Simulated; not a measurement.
Calculated with an electronic-structure code: GdCu2Si2, settings compared

Launch command:

```bash
dft run input.yaml --threads 1 --pin off --max-ram 2560MiB --backend cpu --events-out ev --progress --plain --runs-dir out
```

input.yaml:

```yaml
crystal:
  lattice:
    - [-0.10441, 3.996441, -0.021746]
    - [3.975016, -0.10441, -0.036382]
    - [1.981652, 1.973719, -5.066183]
  atoms:
    - { symbol: Cu, position: [0.754002, 0.239104, 0.523295] }
    - { symbol: Cu, position: [0.254545, 0.75919, 0.504446] }
    - { symbol: Si, position: [0.38999, 0.398702, 0.248698] }
    - { symbol: Si, position: [0.628599, 0.652785, 0.721251] }
    - { symbol: Gd, position: [0.01465, 0.998196, 0.981365], spin: 7.0 }
kpoints:
  mp_grid: { grid: [5, 5, 4], shift: [0.5, 0.0, 0.5] }
magnetization:
  spin_polarized: true
scf:
  occupations: { method: fermi_dirac }
hamiltonian:
  pseudopotentials: { kind: paw }
  xc: pbe
  hubbard:
    projectors: all-electron-ortho-atomic
    sites:
      - { species: Cu, l: d, u_eff: 5.35 }
      - { species: Gd, l: f, u_eff: 5.7 }
basis:
  ecutwfc: 420
output:
  forces: true
  stress: true
  eigenvalues: true
  write_density: true
  write_potential: true
  elf: true
  volumetric_format: npy
```

Origin of the cell: a strained cell with displaced atoms, so it need not be a known compound.

The smearing width isn't typed, so it takes its default of 0.1 eV.

Output of this run (shortened):

```
Cu: projections on atomic orbitals take those of the free atom [Ne] 3s2 3p6 3d10 4s1, of charge +0.00 (hamiltonian.pseudopotentials.projection_atoms); the dataset's partial waves leave at mos […]
Si: projections on atomic orbitals take those of the free atom [Ne] 3s2 3p2, of charge +0.00 (hamiltonian.pseudopotentials.projection_atoms); the dataset's partial waves leave at most 6.1e-8 […]
Gd: projections on atomic orbitals take those of the free atom [Kr 4d10] 4f7 5s2 5p6 5d1 6s2, of charge +0.00 (hamiltonian.pseudopotentials.projection_atoms); the dataset's partial waves leav […]
Pseudopotentials: kind: paw
Pseudopotential: Cu, paw, valence charge 19, recommended cutoff 420 eV (normal), Cu.paw
Pseudopotential: Si, paw, valence charge 4, recommended cutoff 420 eV (normal), Si.paw
Pseudopotential: Gd, paw, valence charge 18, recommended cutoff 420 eV (normal), Gd.paw
Functional definition: PBE
  exchange = pbe_x(kappa = kappa, mu = beta*pi^2/3)
  correlation = pbe_c(beta = beta)
Crystal: 5 atoms, lattice volume = 79.955 Å³
Basis set: ecut = 420 eV, 1577 PW (Γ), exchange–correlation on 54×54×80 points (8 copies of the dense FFT grid, shifted against one another)
[… 12 lines left out …]
Initial density: superposition of atomic densities (chi_scale 0.1, normalization cell, long waves kept (reshape's long-wave potential 0.00 eV rms))
Starting moments: Σ|m| = 7 μB on 1 of 5 sites
Functional: x = pbe(κ = 0.804, μ = 0.219515), c = pbe(β = 0.066725)
SCF iter   1: F=—  HF=-23863.612122 eV  Δρ=1.78e-1  dr2=8.36e1  dr2_m=1.84e-1  M=7.038 μB ∫|m|=7.199 μB
SCF iter   2: F=—  HF=-23856.432331 eV  Δρ=4.54e-2  dr2=2.04e0  dr2_m=1.89e-1  M=7.025 μB ∫|m|=7.193 μB  defer=40
SCF iter   3: F=—  HF=-23854.957049 eV  Δρ=2.57e-2  dr2=1.65e0  dr2_m=1.41e-1  M=7.035 μB ∫|m|=7.223 μB  defer=115
SCF iter   4: F=—  HF=-23854.892359 eV  Δρ=1.28e-2  dr2=4.16e-1  dr2_m=3.54e-2  M=7.057 μB ∫|m|=7.274 μB  defer=109
SCF iter   5: F=—  HF=-23855.022340 eV  Δρ=8.48e-3  dr2=1.36e-1  dr2_m=1.11e-3  M=7.063 μB ∫|m|=7.278 μB  defer=109
[… 4 lines left out …]
SCF iter  10: F=—  HF=-23854.994321 eV  Δρ=1.24e-4  dr2=4.57e-5  dr2_m=2.26e-6  M=7.067 μB ∫|m|=7.285 μB  defer=198
SCF iter  11: F=—  HF=-23854.994323 eV  Δρ=2.45e-5  dr2=2.07e-6  dr2_m=1.01e-7  M=7.067 μB ∫|m|=7.285 μB  defer=198
SCF iter  12: F=—  HF=-23854.994322 eV  Δρ=1.22e-5  dr2=3.68e-7  dr2_m=8.24e-11  M=7.067 μB ∫|m|=7.285 μB  defer=198
SCF iter  13: F=—  HF=-23854.994322 eV  Δρ=1.07e-5  dr2=2.46e-7  dr2_m=3.11e-11  M=7.067 μB ∫|m|=7.285 μB  defer=198
SCF iter  14: F=-23854.994322 eV  HF=-23854.994322 eV  Δρ=1.43e-6  dr2=6.71e-9  dr2_m=2.41e-11  M=7.067 μB ∫|m|=7.285 μB
SCF 1 converged in 14 iterations: F = -23854.994322 eV  dr2 = 6.71e-9
SCF converged after 14 iterations
Magnetization: 7.0671 μB (35.5336 up, 28.4664 down)
Absolute magnetization: 7.2879 μB (∫|ρ↑−ρ↓|, with the PAW one-centre terms)
Spin contamination: 0.0459 ħ² per cell (⟨S²⟩ above its minimum at these occupations)
Per-site moments (μB) at R_I (Å): [(-0.008758, 0.891145), (-0.009724, 0.918389), (-0.023718, 0.969892), (-0.019081, 0.891145), (7.048608, 1.207590)]
Free energy (F): -23854.994322 eV
Harris-Foulkes:  -23854.994322 eV  (|F-HF|=2.68e-9)
Internal energy: -23854.959420 eV  (E = F + TS)
E sigma→0 (E₀):  -23854.976871 eV
Entropy (-TS):   -0.034902 eV (-6.980 meV/atom)
Fermi energy:    13.773739 eV
--- Per-component energies (eV) ---
  E_band       = -847.610484
  E_kinetic    = 1092.664661
  E_local      = -12737.735454  (includes V_loc(G=0)·N_el)
  E_nonlocal   = 1118.735569
  E_hartree    = 5673.515495
  E_xc         = -528.167573
  E_vxc        = -584.818036  (∫ρ·V_xc dr)
  E_hubbard    = 1.314758  (on-site DFT+U / exact-exchange correction)
  E_vhub       = -69.600424  (the Hubbard potential's part of the band-sum identity)
  E_paw        = -10800.691523  (= ΣΔE_a)
  E_vpaw       = -1013.885049  (= ΣTr[D̂ρ^β])
  E_aug_tail   = 0.000586  (compensation charges beyond the density's cutoff)
  E_ewald      = -7674.595938
  E_smearing   = -0.034902  (= −TS)
[… 4 lines left out …]
  atom   2  Cu     0.071064    -0.576210     0.801517
  atom   3  Si    -0.496986    -0.173004     1.321482
  atom   4  Si    -1.000134     0.641314    -2.899445
  atom   5  Gd     0.583045     0.101381    -0.667642
  max |Σ_I F_I| component: 3.02e-5 eV/Å
--- Stress (GPa, compression-positive) ---
       10.028911       2.910949       2.733291
        2.910949       6.504601       0.562268
        2.733291       0.562268       0.841056
  P = ⅓ Tr σ = 5.7915 GPa (57.915 kbar)
Occupation matrices written to <dir>
```

The same input was run again with these changes:

1. `kpoints.mp_grid.shift` [0.5, 0.0, 0.5] → [0.5, 0.5, 0.5]
2. `scf.occupations.method` fermi_dirac → methfessel_paxton; `scf.occupations.width` default → 0.2; `scf.convergence.dr2_threshold` default → 1.0e-08
3. `kpoints.mp_grid.grid` [5, 5, 4] → [6, 6, 5]
4. `scf.mixing` default → { algorithm: anderson, beta: 0.95, ndim: 1, preconditioner: none }; `scf.max_iter` default → 80

```tsv
run	end	SCF iterations	P (GPa)	max force component (eV/Å)	moment (μB)	ΔE(σ→0) (meV/atom)
base	converged	14	5.79	2.899	7.07	0
1	converged	14	5.96	2.873	7.12	9.16
2	converged	17	5.77	2.926	7.06	0.29
3	converged	14	5.87	2.881	7.09	2.52
4	cut by time	16	–	–	–	–
```

Energies are compared only where functional, datasets, charge and starting cell are the same.

Caveats of the base run: no spin-orbit coupling, though heavy elements are present; one start, so the magnetic state may not be the lowest; the k mesh is coarse if the cell is a metal.

Run 2: wide smearing.

Time of the base run: 69 s of wall time on 1 CPU thread(s) of a shared host, from the program's own first density.
